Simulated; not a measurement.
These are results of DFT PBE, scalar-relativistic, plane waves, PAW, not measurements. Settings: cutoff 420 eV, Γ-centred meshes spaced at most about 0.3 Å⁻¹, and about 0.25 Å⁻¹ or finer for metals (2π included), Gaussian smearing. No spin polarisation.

Temperature and zero-point effects are left out.

Question: Order these relaxed structures of GeW by energy, lowest first, with the energy over the lowest of them.
A.

Space group P6_3/mmc (No. 194). a = 3.191 Å, b = 3.191 Å, c = 7.297 Å, α = 90.00°, β = 90.00°, γ = 120.00°
```csv
atom,site,symmetry,x,y,z
Ge,2c,-6m2,0.3333,0.6667,0.2500
W,2a,-3m.,0.0000,0.0000,0.0000
```

B.

Space group P4/nmm:1 (No. 129). a = 3.266 Å, b = 3.266 Å, c = 5.830 Å, α = 90.00°, β = 90.00°, γ = 90.00°
```tsv
atom	site	symmetry	x	y	z
Ge	2c	4mm	0.5000	0.0000	0.3627
W	2c	4mm	0.5000	0.0000	0.8590
```

C.

Space group P4/nmm:1 (No. 129). a = 3.242 Å, b = 3.242 Å, c = 12.928 Å, α = 90.00°, β = 90.00°, γ = 90.00°
| atom | site | symmetry | x | y | z |
| --- | --- | --- | --- | --- | --- |
| Ge | 2c | 4mm | 0.5000 | 0.0000 | 0.7129 |
| Ge | 2c | 4mm | 0.0000 | 0.5000 | 0.5760 |
| W | 2c | 4mm | 0.5000 | 0.0000 | 0.9389 |
| W | 2c | 4mm | 0.0000 | 0.5000 | 0.8210 |

Answer: B (0 meV/atom), C (141 meV/atom), A (175 meV/atom). Counting Ge atoms around W (those within 1.25 times the shortest such distance or 1.15 times the sum of covalent radii, 1.27 where that leaves under three; a plus sign parts nearer from farther groups; a slash parts the counts of unlike sites): B has W 4+2; C has W 1/4+1; A has W 6. All come from invented guesses. Even the lowest of the cells shown lies +0.07 eV/atom against the elements.

These runs have no spin–orbit coupling, which can matter for W. Cells relaxed within their symmetry can be saddle points. Some candidate types were left out of the draw beforehand, so a known form may be missing.
